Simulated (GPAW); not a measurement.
Crystal: NbW.

```
CELL_PARAMETERS angstrom
0.00000 2.67328 2.67328
2.67328 0.00000 2.67328
2.67328 2.67328 0.00000
ATOMIC_POSITIONS crystal
Nb 0.00000 0.00000 0.00000
W 0.50000 0.50000 0.50000
```

The cell was built by a generator and needn't be a form met in nature.

```yaml
Program: GPAW 26.7.0
Task: relaxation of cell and atoms
Functional: revPBE
Potentials_or_basis: the program's PAW data sets (release 1.2.1) made for this functional
Cutoff: 600 eV
Basis: pw
k_mesh: 6 × 6 × 6
Occupations: fermi-dirac, width 0.05 eV
Spin: no spin polarisation
```

At the start: pressure 2.7 GPa; volume 19.10 Å³/atom.

**Question.** How do energy, volume and symmetry change on relaxing?

**Answer.** Over 3 steps the energy falls by 2.6 meV/atom and the volume is 19.43 Å³/atom (+1.7 %); space group Fm-3m (No. 225, to 0.05 Å).

Step by step:
| step | energy change (eV) | largest force (eV/Å) | pressure (GPa) | volume (Å³) |
| --- | --- | --- | --- | --- |
| 1 | 0.0000 | 0.0000 | 2.72 | 38.21 |
| 2 | -0.0034 | 0.0000 | 1.59 | 38.48 |
| 3 | -0.0053 | 0.0000 | 0.02 | 38.86 |

Final structure:
```cif
data_structure
_symmetry_space_group_name_H-M 'P 1'
_symmetry_Int_Tables_number 1
_cell_length_a 3.8020
_cell_length_b 3.8020
_cell_length_c 3.8020
_cell_angle_alpha 60.000
_cell_angle_beta 60.000
_cell_angle_gamma 60.000
_cell_volume 38.86
loop_
_atom_site_label
_atom_site_type_symbol
_atom_site_fract_x
_atom_site_fract_y
_atom_site_fract_z
_atom_site_occupancy
Nb1 Nb 0.00000 0.00000 0.00000 1
W1 W 0.50000 0.50000 0.50000 1
```

Caveat: the real-space grid changes only in steps as the cell moves.

Time and hardware: the revPBE cell relaxation behind this (2 atoms in its input) took 36 s of wall time on one thread of Arm Neoverse V2. The host was shared with other jobs.
